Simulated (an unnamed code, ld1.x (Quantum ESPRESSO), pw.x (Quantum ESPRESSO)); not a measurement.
**From atom to crystal: PAW potential for magnesium**

```
Element                 : magnesium
Generator               : ld1.x (Quantum ESPRESSO) 7.5
Type                    : PAW
Functional              : PBEsol
Relativity              : scalar-relativistic
Frozen core             : [Ne]
Valence charge          : 2
Reference configuration : 3s2 3p0
Partial waves           : 3s (bound): rcut 2.45, rcutus 2.80 bohr; 3s channel at 4.1 Ry: rcut 2.45, rcutus 2.80 bohr; 3p (bound, empty): rcut 2.15, rcutus 2.45 bohr; 3p channel at 2.45 Ry: rcut 2.15, rcutus 2.45 bohr; 3d channel at 0.5 Ry: rcut 2.40, rcutus 2.75 bohr
Local potential         : all-electron potential smoothed inside 2.55 bohr (lloc = -2)
Core correction         : Bessel-smoothed model core, default radius (core density twice the valence density)
Augmentation charge     : PSQ, inside the norm-conserving radii
```

Crystal test: bcc Mg in pw.x 7.5, no spin, 13³ k-points, Fermi–Dirac smearing 0.01 Ry, cutoffs 40/320 Ry. The reference is all-electron LAPW (unnamed code) with the same functional, mesh and smearing; V0 and B0 come from Birch–Murnaghan fits to the pressures at five volumes. Errors are pseudo minus all-electron; Δ is the rms difference of the E(V) curves that follow from these fits, minima aligned, over ±6 % about the mean V0. Mesh and smearing are coarse, so the numbers serve the comparison and aren't converged zero-temperature values; the lattice is a test structure that the element need not adopt.

```tsv
V (Å³/atom)	P all-electron (GPa)	P pseudo (GPa)
21.324	2.25	2.25
21.885	1.14	1.12
22.446	0.16	0.13
23.007	-0.70	-0.74
23.568	-1.46	-1.52
```

All-electron: a0 = 3.559 Å (V0 = 22.55 Å³/atom), B0 = 36.1 GPa.

Pseudopotential: mean pressure error (GPa): -0.03; a0 (Å): 3.558; a0 error (%): -0.03; B0 error (%): +1.8; Δ (meV/atom): 0.2. Atomic configuration tests: test run stopped at test 1 of 5 (negative rho).

At the middle volume, how do free energy and pressure move when the wave cutoff is lowered (ecutrho held at 320 Ry)?

```
cutoff (Ry)  shift of F (meV/atom)  shift of P (GPa)
         18                   +0.1             +0.00
         24                   +0.1             +0.00
         32                   +0.0             +0.00
```

Input at the middle volume:

```
&control
  calculation='scf', prefix='x', pseudo_dir='./', outdir='./tmp', tstress=.true., disk_io='none'
/
&system
  ibrav=0, nat=1, ntyp=1, ecutwfc=40, ecutrho=320, nbnd=8,
  occupations='smearing', smearing='fd', degauss=0.01
/
&electrons
  conv_thr=1e-09, mixing_beta=0.4, electron_maxstep=70
/
ATOMIC_SPECIES
Mg 1.0 Mg.UPF
CELL_PARAMETERS angstrom
  -1.77702276 1.77702276 1.77702276
  1.77702276 -1.77702276 1.77702276
  1.77702276 1.77702276 -1.77702276
ATOMIC_POSITIONS crystal
Mg 0.0000 0.0000 0.0000
K_POINTS automatic
13 13 13 0 0 0
```

```bash
pw.x < Mg.scf.in > Mg.scf.out
```

Lines of the output:

```
Message from routine setup:
     using ibrav=0 with symmetry is DISCOURAGED, use correct ibrav instead
     lattice parameter (alat)  =       5.8164  a.u.
     unit-cell volume          =     151.4731 (a.u.)^3
     number of electrons       =         2.00
     number of Kohn-Sham states=            8
     kinetic-energy cutoff     =      40.0000  Ry
     charge density cutoff     =     320.0000  Ry
     scf convergence threshold =      1.0E-09
     Exchange-correlation= SLA  PW   PSX  PSC
     number of k points=    84  Fermi-Dirac smearing, width (Ry)=  0.0100
     iteration #  1     ecut=    40.00 Ry     beta= 0.40
     total energy              =     -32.71884475 Ry
     estimated scf accuracy    <       0.00361606 Ry
     iteration #  2     ecut=    40.00 Ry     beta= 0.40
     total energy              =     -32.71884065 Ry
     estimated scf accuracy    <       0.00129473 Ry
     iteration #  3     ecut=    40.00 Ry     beta= 0.40
     total energy              =     -32.71885253 Ry
     estimated scf accuracy    <       0.00000059 Ry
     iteration #  4     ecut=    40.00 Ry     beta= 0.40
     total energy              =     -32.71885396 Ry
     estimated scf accuracy    <       0.00000010 Ry
     iteration #  5     ecut=    40.00 Ry     beta= 0.40
     total energy              =     -32.71885394 Ry
     estimated scf accuracy    <          3.6E-09 Ry
     iteration #  6     ecut=    40.00 Ry     beta= 0.40
     total energy              =     -32.71885395 Ry
     estimated scf accuracy    <       0.00000004 Ry
     iteration #  7     ecut=    40.00 Ry     beta= 0.40
     the Fermi energy is     3.7317 ev
!    total energy              =     -32.71885395 Ry
     estimated scf accuracy    <          4.0E-11 Ry
     smearing contrib. (-TS)   =      -0.00215007 Ry
     The total energy is F=E-TS. E is the sum of the following terms:
     one-electron contribution =       1.45509622 Ry
     hartree contribution      =       0.00260050 Ry
     xc contribution           =      -4.49248011 Ry
     ewald contribution        =      -2.16744484 Ry
     one-center paw contrib.   =     -27.51447565 Ry
     convergence has been achieved in   7 iterations
          total   stress  (Ry/bohr**3)                   (kbar)     P=        1.31
     Message from routine punch:
     Nothing written, as per user request (disk_io='none')
```

The run at the middle volume (84 k-points, 7 iterations) took about 5.4 s on one core of a shared host (Neoverse-V2, 96 threads, 742 GiB, load 22).
